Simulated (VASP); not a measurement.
# CuO (F-43m) in VASP: notebook, part 2 of 2

VASP 6.6.1. The steps go on from the part before.

**3. Relaxation of the atoms, r2SCAN (atoms moved at random, drawn with an rms of 0.15 Å)**

File run.py:

```python
from ase.calculators.vasp import Vasp
from ase.io import read
from ase.optimize import LBFGS

atoms = read('POSCAR')
calc = Vasp(
    directory='calc',
    xc='r2scan',
    pp='PBE',
    setups='recommended',
    prec='Accurate',
    encut=520,
    ediff=1e-07,
    ismear=0,
    sigma=0.05,
    lreal=False,
    lasph=True,
    nelm=80,
    algo='Normal',
    isif=2,
    lwave=True,
    lcharg=False,
    lmixtau=True,
    kpts=[7, 7, 7],
    gamma=True,
)
atoms.calc = calc
opt = LBFGS(atoms, trajectory='relax.traj')
converged = opt.run(fmax=0.01, steps=40)
print('converged:', converged)

print('energy (eV):', atoms.get_potential_energy())
print('free energy (eV):', atoms.get_potential_energy(force_consistent=True))
print('forces (eV/A):')
print(atoms.get_forces())
print('stress (eV/A^3, Voigt):', atoms.get_stress())
print('Fermi level (eV):', calc.get_fermi_level())
print('cell (A, degrees):', atoms.cell.cellpar())
print('volume (A^3):', atoms.get_volume())
print('scaled positions:')
print(atoms.get_scaled_positions())
```

File POSCAR:

```
CuO
1.0
    0.0000000000      2.3272527300      2.3272527300
    2.3272527300      0.0000000000      2.3272527300
    2.3272527300      2.3272527300      0.0000000000
Cu O
1 1
Direct
    0.0184030000      0.0290620000     -0.0038960000
    0.2485240000      0.2111150000      0.2679690000
```

Potentials or basis: VASP PAW PBE potentials, release 64 (Cu, O).

Run with:

```bash
$ python run.py
```

The log of the run:

```text
Step     Time          Energy          fmax
LBFGS:    0 --:--:--      -17.650191        0.976978
LBFGS:    1 --:--:--      -17.673920        0.731862
LBFGS:    2 --:--:--      -17.711951        0.301157
LBFGS:    3 --:--:--      -17.718879        0.219706
LBFGS:    4 --:--:--      -17.721785        0.201113
LBFGS:    5 --:--:--      -17.724091        0.201882
LBFGS:    6 --:--:--      -17.729216        0.211551
LBFGS:    7 --:--:--      -17.731313        0.166594
LBFGS:    8 --:--:--      -17.734297        0.060365
LBFGS:    9 --:--:--      -17.734439        0.050992
LBFGS:   10 --:--:--      -17.734569        0.042163
LBFGS:   11 --:--:--      -17.734873        0.010094
LBFGS:   12 --:--:--      -17.734892        0.001461
converged: True
energy (eV): -17.73295572
free energy (eV): -17.73489161
forces (eV/A):
[[ 0.00020452  0.001073   -0.00097063]
 [-0.00020452 -0.001073    0.00097063]]
stress (eV/A^3, Voigt): [ 9.07424538e-02  9.08428601e-02  9.07808055e-02  3.18416143e-05
 -1.32658152e-04  9.67730386e-05]
Fermi level (eV): 2.8074183
cell (A, degrees): [ 3.29123237  3.29123237  3.29123237 60.         60.         60.        ]
volume (A^3): 25.2092915478565
scaled positions:
[[0.00864419 0.99468407 0.00723794]
 [0.25828281 0.24549293 0.25683506]]
```

OUTCAR:

```text
ENCUT = 520.000000
   EDIFF = 1.00e-07
   METAGGA = R2SCAN
   PREC = Accurate
   ISIF = 2
   ISMEAR = 0
   NELM = 80
   LASPH = .TRUE.
   LREAL = .FALSE.

 ion  position               nearest neighbor table
   1  0.009  0.995  0.007-   2 2.01   2 2.02   2 2.02   2 2.02
   2  0.258  0.245  0.257-   1 2.01   1 2.02   1 2.02   1 2.02

  LATTYP: Found a face centered cubic cell.
 ALAT       =     4.6545054600

  Lattice vectors:

 A1 = (   0.0000000000,   2.3272527300,   2.3272527300)
 A2 = (   2.3272527300,   0.0000000000,   2.3272527300)
 A3 = (   2.3272527300,   2.3272527300,   0.0000000000)

Analysis of symmetry for initial positions (statically):
=====================================================================
 Subroutine PRICEL returns:
 Original cell was already a primitive cell.

 Routine SETGRP: Setting up the symmetry group for a
 face centered cubic supercell.

 Subroutine GETGRP returns: Found  1 space group operations
 (whereof  1 operations were pure point group operations)
 out of a pool of 48 trial point group operations.

The static configuration has the point symmetry C_1 .

Analysis of symmetry for dynamics (positions and initial velocities):
=====================================================================
 Subroutine PRICEL returns:
 Original cell was already a primitive cell.

 Routine SETGRP: Setting up the symmetry group for a
 face centered cubic supercell.

 Subroutine GETGRP returns: Found  1 space group operations
 (whereof  1 operations were pure point group operations)
 out of a pool of 48 trial point group operations.

The dynamic configuration has the point symmetry C_1 .

 Subroutine INISYM returns: Found  1 space group operations
 (whereof  1 operations are pure point group operations),
 and found     1 'primitive' translations

----------------------------------------------------------------------------------------

                                     Primitive cell

  volume of cell :      25.2093

  direct lattice vectors                    reciprocal lattice vectors
     0.000000000  2.327252730  2.327252730    -0.214845596  0.214845596  0.214845596
     2.327252730  0.000000000  2.327252730     0.214845596 -0.214845596  0.214845596
     2.327252730  2.327252730  0.000000000     0.214845596  0.214845596 -0.214845596

  length of vectors
     3.291232374  3.291232374  3.291232374     0.372123488  0.372123488  0.372123488

  position of ions in fractional coordinates (direct lattice)
     0.008644185  0.994684073  0.007237943
[... 88 lines left out ...]
   PSTRESS=    0.0 pullay stress
   NELECT =      17.0000    total number of electrons
   NUPDOWN=      -1.0000    fix difference up-down
   EMIN   =  10.00;   EMAX   =-10.00  energy-range for DOS
   EFERMI =   0.00;   METHOD = LEGACY
   ISMEAR =     0;   SIGMA  =   0.05  broadening in eV -4-tet -1-fermi 0-gaus
   EFERMI_NEDOS =   21; number of points for ismear=-14 and -15
   IALGO  =     38    algorithm
   IMIX   =      4    mixing-type and parameters
     AMIX     =   0.40;   BMIX     =  1.00
     AMIX_MAG =   1.60;   BMIX_MAG =  1.00
  volume/ion in A,a.u.               =      12.60        85.06
  Fermi-wavevector in a.u.,A,eV,Ry     =   1.435614  2.712916 28.041426  2.060987
  Thomas-Fermi vector in A             =   2.554893
   LORBIT       =      0    0 simple, 1 ext, 2 COOP (PROOUT), +10 PAW based schemes
   METAGGA = R2SCAN    functional components
   LHFCALC =     F    Hartree Fock is set to
   AEXX    =    0.0000 exact exchange contribution
   IVDW    =     0    specifies the selected vdW correction
   LEPSILON=     F    determine dielectric tensor
   LRPA    =     F    only Hartree local field effects (RPA)
 non-spin polarized calculation
 Gauss-broadening in eV      SIGMA  =   0.05
  energy-cutoff  :      520.00
  volume of cell :       25.21
 maximum number of plane-waves:       688
   NGX = 13   NGY = 13   NGZ = 13

 number of electron      17.0000011 magnetization

 Free energy of the ion-electron system (eV)
  ---------------------------------------------------
  ext. energy  EPLUGINS =         0.00000000
  ---------------------------------------------------
  free energy    TOTEN  =       -17.73489161 eV

  energy without entropy =      -17.73101983  energy(sigma->0) =      -17.73295572

 E-fermi :   2.8074     XC(G=0): -11.2290

 val. band max:        2.7913333804   @ k =   0.1429  -0.1429  -0.2857
 cond. band min:       2.8152289289   @ k =   0.0000   0.0000   0.1429
 fundamental gap:      0.0238955485
 Fermi energy:         2.8074183047

 k-point     1 :       0.0000    0.0000    0.0000
  band No.  band energies     occupation
      1     -16.5599      2.00000
      2      -1.7259      2.00000
      3      -1.7181      2.00000
      4      -1.7157      2.00000
      5       0.8572      2.00000
      6       0.8573      2.00000
      7       3.5181      0.00000
      8       3.5195      0.00000
      9       3.5233      0.00000
     10       4.0284      0.00000
     11      17.3939      0.00000
     12      17.3958      0.00000
[... 331 lines left out ...]
 k-point    24 :       0.2857    0.2857    0.1429
  band No.  band energies     occupation
      1     -16.2635      2.00000
      2      -2.3791      2.00000
      3      -1.5574      2.00000
      4      -1.5268      2.00000
      5       0.7505      2.00000
      6       0.9278      2.00000
      7       2.2188      2.00000
      8       2.8968      0.01148
      9       2.9902      0.00000
     10       6.7863      0.00000
     11      14.2048      0.00000
     12      16.4252      0.00000

 [... further k-points ...]

------------------------ aborting loop because EDIFF is reached ----------------------------------------

  FORCE on cell =-STRESS in cart. coord.  units (eV):
  Direction    XX          YY          ZZ          XY          YZ          ZX
  --------------------------------------------------------------------------------------
  -------------------------------------------------------------------------------------
  Total       -2.2875520     -2.2900831     -2.2885188     -0.0024396     -0.0008028      0.0033442
  in kB     -145.3854381   -145.5463065   -145.4468842     -0.1550462     -0.0510188      0.2125418
  external PRESSURE =    -145.4595429 kB  Pullay stress =       0.0000000 kB

 VOLUME and BASIS-vectors are now :
 -----------------------------------------------------------------------------
  energy-cutoff  :      520.00
  volume of cell :       25.21
      direct lattice vectors                 reciprocal lattice vectors
     0.000000000  2.327252730  2.327252730    -0.214845596  0.214845596  0.214845596
     2.327252730  0.000000000  2.327252730     0.214845596 -0.214845596  0.214845596
     2.327252730  2.327252730  0.000000000     0.214845596  0.214845596 -0.214845596

 POSITION                                       TOTAL-FORCE (eV/Angst)
 -----------------------------------------------------------------------------------
      2.33173      0.03696      2.33500         0.000205      0.001073     -0.000971
      1.16904      1.19881      1.17241        -0.000205     -0.001073      0.000971
 -----------------------------------------------------------------------------------
    total drift:                               -0.011267      0.012496     -0.011467

  FREE ENERGIE OF THE ION-ELECTRON SYSTEM (eV)
  ---------------------------------------------------
  free  energy   TOTEN  =       -17.7348916077 eV

  energy  without entropy=      -17.7310198309  energy(sigma->0) =      -17.73295572
```

INCAR:

```text
ENCUT = 520.000000
SIGMA = 0.050000
EDIFF = 1.00e-07
ALGO = Normal
METAGGA = R2SCAN
PREC = Accurate
ISIF = 2
ISMEAR = 0
NELM = 80
LASPH = .TRUE.
LCHARG = .FALSE.
LWAVE = .TRUE.
LMIXTAU = .TRUE.
LREAL = .FALSE.
```

It took 13 min on 1 thread of Intel Xeon Platinum 8488C (Sapphire Rapids), shared host; peak memory 0.18 GiB.

What came out:

```
Free energy               : -17.7349 eV
Energy gained by relaxing : 42.6 meV/atom
Ionic steps               : 13
Pressure after relaxing   : -14.5 GPa
Band gap on the k mesh    : none (metal or under the smearing width)
```

Step by step:
```
step  energy change (eV)  largest force (eV/Å)  pressure (GPa)
   1              0.0000                0.9770          -11.45
   2             -0.0237                0.7319          -12.19
   3             -0.0621                0.3012          -13.61
   4             -0.0691                0.2197          -13.89
   5             -0.0719                0.2011          -14.05
   6             -0.0740                0.2019          -14.16
   7             -0.0795                0.2116          -14.42
   8             -0.0817                0.1666          -14.48
   9             -0.0847                0.0604          -14.55
  10             -0.0848                0.0510          -14.55
  11             -0.0849                0.0422          -14.57
  12             -0.0852                0.0101          -14.56
  13             -0.0852                0.0015          -14.55
```

Final structure:
```
Cu O
1.0
     0.00000    2.32725    2.32725
     2.32725    0.00000    2.32725
     2.32725    2.32725    0.00000
Cu O
1 1
Direct
  0.00864 0.99468 0.00724
  0.25828 0.24549 0.25683
```

Caveat: the PAW data sets were made with another functional, which shifts forces and pressure a little; an odd number of electrons without spin polarisation forces a metal; a magnetic or distorted state may lie lower; the run has no spin polarisation; semilocal functionals often make such compounds metallic where correlation or magnetic order opens a gap, which also shifts bond lengths.

**4. Single point, r2SCAN**

File INCAR:

```
SYSTEM = CuO
  PREC = Accurate
  ENCUT = 520
  EDIFF = 1E-6
  ISMEAR = -1
  SIGMA = 0.05
  LREAL = .False.
  LASPH = .True.
  NELM = 60
  ALGO = Normal
  ISIF = 2
  LWAVE = .False.
  LCHARG = .False.
  METAGGA = R2SCAN
  LMIXTAU = .True.
```

File KPOINTS:

```
Automatic mesh
0
Gamma
  10 10 10
  0 0 0
```

File POSCAR:

```
CuO
1.0
    0.0000000000      2.3272527300      2.3272527300
    2.3272527300      0.0000000000      2.3272527300
    2.3272527300      2.3272527300      0.0000000000
Cu O
1 1
Direct
    0.0000000000      0.0000000000      0.0000000000
    0.2500000000      0.2500000000      0.2500000000
```

Potentials or basis: VASP PAW PBE potentials, release 64 (Cu, O).

Run with:

```bash
$ cat potpaw_PBE.64/Cu/POTCAR potpaw_PBE.64/O/POTCAR > POTCAR
$ mpirun -np 1 vasp_std > vasp.out
```

OUTCAR:

```text
SYSTEM = CuO
   PREC = Accurate
   ENCUT = 520
   EDIFF = 1E-6
   ISMEAR = -1
   LREAL = .False.
   LASPH = .True.
   NELM = 60
   ISIF = 2
   METAGGA = R2SCAN

 ion  position               nearest neighbor table
   1  0.000  0.000  0.000-   2 2.02   2 2.02   2 2.02   2 2.02
   2  0.250  0.250  0.250-   1 2.02   1 2.02   1 2.02   1 2.02

  LATTYP: Found a face centered cubic cell.
 ALAT       =     4.6545054600

  Lattice vectors:

 A1 = (   0.0000000000,   2.3272527300,   2.3272527300)
 A2 = (   2.3272527300,   0.0000000000,   2.3272527300)
 A3 = (   2.3272527300,   2.3272527300,   0.0000000000)

Analysis of symmetry for initial positions (statically):
=====================================================================
 Subroutine PRICEL returns:
 Original cell was already a primitive cell.

 Routine SETGRP: Setting up the symmetry group for a
 face centered cubic supercell.

 Subroutine GETGRP returns: Found 24 space group operations
 (whereof 24 operations were pure point group operations)
 out of a pool of 48 trial point group operations.

The static configuration has the point symmetry T_d .
[... 172 lines left out ...]
      3      -1.7211      2.00000
      4      -1.7211      2.00000
      5       0.8602      2.00000
      6       0.8602      2.00000
      7       3.5181      0.00000
      8       3.5181      0.00000
      9       3.5181      0.00000
     10       4.0273      0.00000
     11      17.3944      0.00000
     12      17.3946      0.00000
[... 331 lines left out ...]
 k-point    24 :       0.4000    0.3000    0.0000
  band No.  band energies     occupation
      1     -16.0270      2.00000
      2      -2.6639      2.00000
      3      -1.3174      2.00000
      4      -1.2742      2.00000
      5       0.6805      2.00000
      6       1.0090      2.00000
      7       1.7564      2.00000
      8       2.2091      1.99998
      9       2.2469      1.99995
     10       8.3801      0.00000
     11      13.2800      0.00000
     12      14.8764      0.00000

 [... further k-points ...]

------------------------ aborting loop because EDIFF is reached ----------------------------------------

  FORCE on cell =-STRESS in cart. coord.  units (eV):
  Direction    XX          YY          ZZ          XY          YZ          ZX
  --------------------------------------------------------------------------------------
  -------------------------------------------------------------------------------------
  Total       -2.2779653     -2.2779653     -2.2779653     -0.0000000     -0.0000000      0.0000000
  in kB     -144.7761598   -144.7761598   -144.7761598     -0.0000000     -0.0000000      0.0000000
  external PRESSURE =    -144.7761598 kB  Pullay stress =       0.0000000 kB

 VOLUME and BASIS-vectors are now :
 -----------------------------------------------------------------------------
  energy-cutoff  :      520.00
  volume of cell :       25.21
      direct lattice vectors                 reciprocal lattice vectors
     0.000000000  2.327252730  2.327252730    -0.214845596  0.214845596  0.214845596
     2.327252730  0.000000000  2.327252730     0.214845596 -0.214845596  0.214845596
     2.327252730  2.327252730  0.000000000     0.214845596  0.214845596 -0.214845596

 POSITION                                       TOTAL-FORCE (eV/Angst)
 -----------------------------------------------------------------------------------
      0.00000      0.00000      0.00000         0.000000      0.000000      0.000000
      1.16363      1.16363      1.16363        -0.000000     -0.000000     -0.000000
 -----------------------------------------------------------------------------------
    total drift:                                0.000066      0.000066      0.000065

  FREE ENERGIE OF THE ION-ELECTRON SYSTEM (eV)
  ---------------------------------------------------
  free  energy   TOTEN  =       -17.7430413194 eV

  energy  without entropy=      -17.7196689510  energy(sigma->0) =      -17.73135514
```

OSZICAR:

```text
N       E                     dE             d eps       ncg     rms          rms(c)
DAV:   1     0.105824468922E+03    0.10582E+03   -0.86602E+03  1156   0.202E+03
DAV:   2    -0.131585168637E+02   -0.11898E+03   -0.10878E+03  1152   0.341E+02
DAV:   3    -0.245628471277E+02   -0.11404E+02   -0.10843E+02  1396   0.120E+02
DAV:   4    -0.248060737901E+02   -0.24323E+00   -0.24195E+00  1240   0.177E+01
DAV:   5    -0.248108857747E+02   -0.48120E-02   -0.48115E-02  1396   0.246E+00    0.117E+01
DAV:   6    -0.197649163058E+02    0.50460E+01   -0.34863E+01  1144   0.178E+02    0.104E+01
DAV:   7    -0.176171387838E+02    0.21478E+01   -0.91822E+00  1316   0.124E+02    0.145E+00
DAV:   8    -0.177619654969E+02   -0.14483E+00   -0.55429E-01  1440   0.115E+01    0.892E-01
DAV:   9    -0.177322132137E+02    0.29752E-01   -0.11913E-01  1576   0.105E+01    0.558E-01
DAV:  10    -0.177424056791E+02   -0.10192E-01   -0.55705E-02  1380   0.509E+00    0.120E-01
DAV:  11    -0.177428174842E+02   -0.41181E-03   -0.15319E-03  1488   0.768E-01    0.353E-02
DAV:  12    -0.177416850174E+02    0.11325E-02   -0.10974E-03  1192   0.496E-01    0.672E-02
DAV:  13    -0.177430269876E+02   -0.13420E-02   -0.74525E-04  1152   0.328E-01    0.138E-02
DAV:  14    -0.177430280519E+02   -0.10643E-05   -0.51993E-05  1512   0.891E-02    0.490E-03
DAV:  15    -0.177430369754E+02   -0.89235E-05   -0.15090E-06   800   0.172E-02    0.277E-03
DAV:  16    -0.177430410549E+02   -0.40794E-05   -0.67193E-07   668   0.120E-02    0.868E-04
DAV:  17    -0.177430413194E+02   -0.26451E-06   -0.46982E-07   608   0.137E-02
   1 F= -.17743041E+02 E0= -.17731355E+02  d E =-.233724E-01
```

Wall time 28 s (1 thread of Intel Xeon Platinum 8488C (Sapphire Rapids), shared host); peak memory 0.15 GiB.

Results:

* Free energy: -17.7430 eV
* Pressure: -14.5 GPa
* Band gap on the k mesh: none (metal or under the smearing width)

Caveat: the PAW data sets were made with another functional, which shifts forces and pressure a little; an odd number of electrons without spin polarisation forces a metal; a magnetic or distorted state may lie lower; the run has no spin polarisation; semilocal functionals often make such compounds metallic where correlation or magnetic order opens a gap, which also shifts bond lengths.

**5. Overview**

```tsv
task	level	cell	k mesh	cutoff (eV)	smearing	optimiser	gap on the mesh (eV)	pressure (GPa)
relaxation of cell and atoms	r2SCAN+rVV10	relaxed	10 × 10 × 10	600	gaussian 0.05 eV	-	none	-0.1
relaxation of the atoms	r2SCAN	atoms relaxed from: atoms moved at random, drawn with an rms of 0.15 Å	7 × 7 × 7	520	gaussian 0.05 eV	LBFGS	none	-14.5
single point	r2SCAN	as given	10 × 10 × 10	520	fermi-dirac 0.05 eV	-	none	-14.5
```

Alike in all rows: potentials or basis VASP PAW PBE potentials, release 64 (Cu, O); no spin polarisation.

Caveats: the PAW data sets were made with another functional, which shifts forces and pressure a little; an odd number of electrons without spin polarisation forces a metal; a magnetic or distorted state may lie lower; the run has no spin polarisation; semilocal functionals often make such compounds metallic where correlation or magnetic order opens a gap, which also shifts bond lengths.

Total energies depend on the potentials used, so only differences within one code and one set of settings carry meaning.
